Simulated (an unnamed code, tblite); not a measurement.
# BO with GFN2-xTB from a Python script

These are simulated results from tblite 0.8.0, not measurements. The cell was built from a prototype and was relaxed with r2SCAN in plane waves (unnamed code). It may be hypothetical. It is a single sheet, repeated along a and b, with vacuum along c. All runs are without spin polarisation.

In-plane lattice: a = 2.431 Å, b = 2.431 Å, γ = 120.0°; thickness between the outer nuclei 2.90 Å. Around B lie 3 O at 1.51 Å and 1 B at 1.77 Å; around O lie 3 B at 1.51 Å.

tblite solves periodic systems at the zone centre alone, so the script builds a cluster of 4×4×1 conventional cells (64 atoms), which folds in a coarse mesh of k points.

run.py reads:

```python
import json
from ase import Atoms
from ase.build import make_supercell
from ase.units import Bohr, GPa, Hartree
from tblite.interface import Calculator

atoms = Atoms(['B', 'B', 'O', 'O'],
              cell=[[2.43148604, 0.0, 0.0], [-1.21574302, 2.10572868, 0.0], [0.0, 0.0, 29.46832]],
              scaled_positions=[[0.333333333, 0.666666667, 0.403282603], [0.333333333, 0.666666667, 0.343281843], [0.666666667, 0.333333333, 0.422512926], [0.666666667, 0.333333333, 0.324051521]],
              pbc=True)
cluster = make_supercell(atoms, [[4, 0, 0], [0, 4, 0], [0, 0, 1]])
calc = Calculator('GFN2-xTB', cluster.numbers, cluster.positions / Bohr, lattice=cluster.cell[:] / Bohr, periodic=cluster.pbc)
calc.set('temperature', 0.02 / Hartree)
calc.set('max-iter', 150)
res = calc.singlepoint()
levels = res.get('orbital-energies') * Hartree
nv = round(res.get('orbital-occupations').sum() / 2)
cells = len(cluster) // len(atoms)
out = {'energy_per_cell': res.get('energy') * Hartree / cells, 'homo': levels[nv - 1], 'lumo': levels[nv],
       'stress': (-res.get('virial') * Hartree / cluster.get_volume() / GPa).tolist(), 'charges': res.get('charges')[:len(atoms)].tolist(), 'electrons': 2 * nv / cells}
json.dump(out, open('results.json', 'w'))
for key, value in out.items():
    print(key, value)
```

Command: `python run.py`.

The log:

```
------------------------------------------------------------
  cycle        total energy    energy error   density error
------------------------------------------------------------
      1     -167.5021811076  -1.6790581E+02   5.4706616E-01
      2     -172.0240332283  -4.5218521E+00   2.9090887E-01
      3     -172.0766225727  -5.2589344E-02   1.2178664E-01
      4     -172.1538256750  -7.7203102E-02   2.5131581E-02
      5     -172.1763528552  -2.2527180E-02   1.9076024E-02
      6     -172.2053634787  -2.9010623E-02   3.9855772E-03
      7     -172.2065339662  -1.1704875E-03   3.1071273E-04
      8     -172.2065340005  -3.4354485E-08   2.4823332E-04
      9     -172.2065380713  -4.0708024E-06   1.9559150E-05
     10     -172.2065380542   1.7102792E-08   1.9395501E-05
------------------------------------------------------------

energy_per_cell -292.87366143210124
homo -10.06034762073272
lumo -2.4167283673605615
stress [[1.3318423720446932, -3.571414884192878e-05, -2.1836612877184697e-15], [-3.571414884170488e-05, 1.3318011126156093, 1.062983657764878e-15], [-2.111560793680978e-15, 1.0786068255929339e-15, -0.6651718184896158]]
charges [0.30057699462776344, 0.30057698623952755, -0.30057698791178633, -0.3005769859915417]
electrons 18.0
```

The cycle table is in hartree for the whole cluster, and the lines after it are in eV (the energy for one cell). The printed stress is in GPa and positive in compression, and the pressure is its mean diagonal, here averaged over the vacuum too.

GFN2-xTB gives a gap of 7.64 eV. On the same cell, plane-wave PBE (unnamed code, 12×12×1 k points and the special points) gives a gap of 4.83 eV and r2SCAN a gap of 5.38 eV; on shared hosts these took about 7.9 and 17 core-seconds on the 4-atom cell. Semilocal gaps usually lie below measured ones. xTB was fitted to molecules, so gaps, charges and pressures of solids can be far off, and the gap also depends on the size of the cluster.

xTB was fitted mostly to molecules, and a small cluster samples few k points, so gaps, pressures and kinks along a curve can be far from a solid's.
